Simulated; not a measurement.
**VPt3: from a trial structure to a relaxed crystal**

These are results of DFT PBE, scalar-relativistic, plane waves, PAW, not measurements. Cutoff 420 eV, Γ-centred k mesh, Gaussian smearing, no spin polarisation in the final step.

The start puts VPt3 on the Li3N structure type (P6/mmm, No. 191), with V in place of N, Pt in place of Li, at a guessed volume.

```
V Pt
1.0
     4.07633    0.00000    0.00000
    -2.03816    3.53020    0.00000
     0.00000    0.00000    4.30214
V Pt
1 3
Direct
  0.00000 0.00000 0.00000
  0.00000 0.00000 0.50000
  0.33333 0.66667 0.00000
  0.66667 0.33333 0.00000
```

Cell and atoms relax at zero pressure; the relaxation can't lower the symmetry of the start. After a coarse first stage the cell is made exact in the group found at 0.06 Å.

Formation energies are uncorrected and refer to the elements' standard structures at the same level.

Q: Describe the relaxed structure.

A: It keeps P6/mmm (No. 191). The result has the Li3N structure. Conventional cell: a = 4.516 Å, c = 4.645 Å. V is coordinated by 2 Pt at 2.32 Å and 6 Pt at 2.61 Å; around Pt on Wyckoff site b (1 atom of the primitive cell) lie 2 V at 2.32 Å; around Pt on Wyckoff site c (2 atoms of the primitive cell) lie 3 V at 2.61 Å and 3 Pt at 2.61 Å.

```
V Pt
1.0
     4.51645    0.00000    0.00000
    -2.25822    3.91136    0.00000
     0.00000    0.00000    4.64525
V Pt
1 3
Direct
  0.00000 0.00000 0.00000
  0.00000 0.00000 0.50000
  0.33333 0.66667 0.00000
  0.66667 0.33333 0.00000
```

Q: What are its volume, energy, density and gap?

A: The volume per atom is 20.52 Å³ and the density is 12.87 g/cm³. The energy over the elements is 0.69 eV/atom and the gap on the 12×12×10 mesh is 0 eV (a metal).

The final run used a 12×12×10 mesh on its 4-atom cell and 0.10 eV smearing. For metals, differences of a few meV/atom aren't resolved. Spin–orbit coupling is left out. A structure relaxed within its symmetry needn't be a true minimum.

Cost: 3 runs of about 3 core-minutes in all, on Intel Xeon Platinum 8259CL (Skylake/Cascade Lake) (shared hosts).